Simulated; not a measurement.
# EuF2 in the CdI2-type structure

Method: PBE, scalar-relativistic; collinear spin; PAW, 420 eV, 10×10×8 k-mesh, Gaussian smearing of 0.05 eV; PAW files: the program's generated set soft_2.

```xyz
3
Lattice="3.9108 0.0000 0.0000 -1.9554 3.3869 0.0000 0.0000 0.0000 5.1727" Properties=species:S:1:pos:R:3 pbc="T T T"
Eu    0.0000    0.0000    0.0000
F     0.0000    2.2579    0.9698
F     1.9554    1.1290    4.2029
```

The start was a prototype's sites filled with these elements. The Crystallography Open Database lists the compound in space group Fm-3m, so this is a trial structure.

The geometry is fixed. Moments are started on Eu in several ways. q is the propagation vector of an order in a doubled cell, in units of this cell's reciprocal vectors; doubled cells take an equivalent mesh or are counted from a ferromagnetic run in the same cell, unless said otherwise. Energies count from the first row, the state in which the cell was relaxed.

The starts:
- ferromagnetic
- no spin polarisation
- antiparallel, q = (0, 0, 1/2)
- antiparallel, q = (0, 1/2, 0)

Q: Which start ends lowest?

A: None is resolved: all magnetic starts end within 0.6 meV/atom of each other.

```csv
start,largest typed moment (μB),ΔE (meV/atom),gap on the mesh (eV),P (GPa),final spin moments (μB)
ferromagnetic,7.36*,0.0,metal,0.0,Eu 6.69
no spin polarisation,0.00,2471.3,metal,-2.3,none
"antiparallel, q = (0, 0, 1/2)",7.00,0.4,metal,0.0,"Eu 6.69, -6.69"
"antiparallel, q = (0, 1/2, 0)",7.00,0.6,metal,0.0,"Eu 6.69, -6.69"
```

A star marks runs that didn't start from the typed moments alone: the program put its own moment for the open shell in their place.

The atoms aren't at rest in: no spin polarisation (forces up to 0.28 eV/Å), so relaxing would lower that row.

The row without spin polarisation prices the pairing of the open shell's electrons, not a magnetic ordering energy.

Only orders that fit these small cells were tried, so the real crystal's order may be another.

Hund's first rule gives Eu²⁺ with 7 f electrons 7 unpaired spins, a spin moment of 7 μB; the run has 6.69 μB on Eu (atomic spheres) and 6.97 f electrons on orthogonalised orbitals. The moment is close to the ion's, so in this run the shell is localised and nearly fully polarised.

Without a U or exact exchange the f states pile up at the Fermi level, so the metal found here may be the functional's error. No spin–orbit coupling, a notable omission for heavy elements. Site moments are of spin, integrated over atomic spheres.

Cost: 6 of the runs behind this (inputs of 3 to 6 atoms) took 37 s to 4.1 min of wall time each (median 94 s), on 2 threads (processor not recorded). For example: PBE single point (4 runs, 3 to 6 atoms), 37 s to 4.1 min each; PBE cell relaxation (3 atoms), 99 s. Launch command: `dft run input.yaml --threads 2 --pin off --max-ram 2662MiB --backend cpu --events-out ev --progress --plain --runs-dir out`. The times give a sense of scale, and aren't a controlled comparison. The program was a development build.
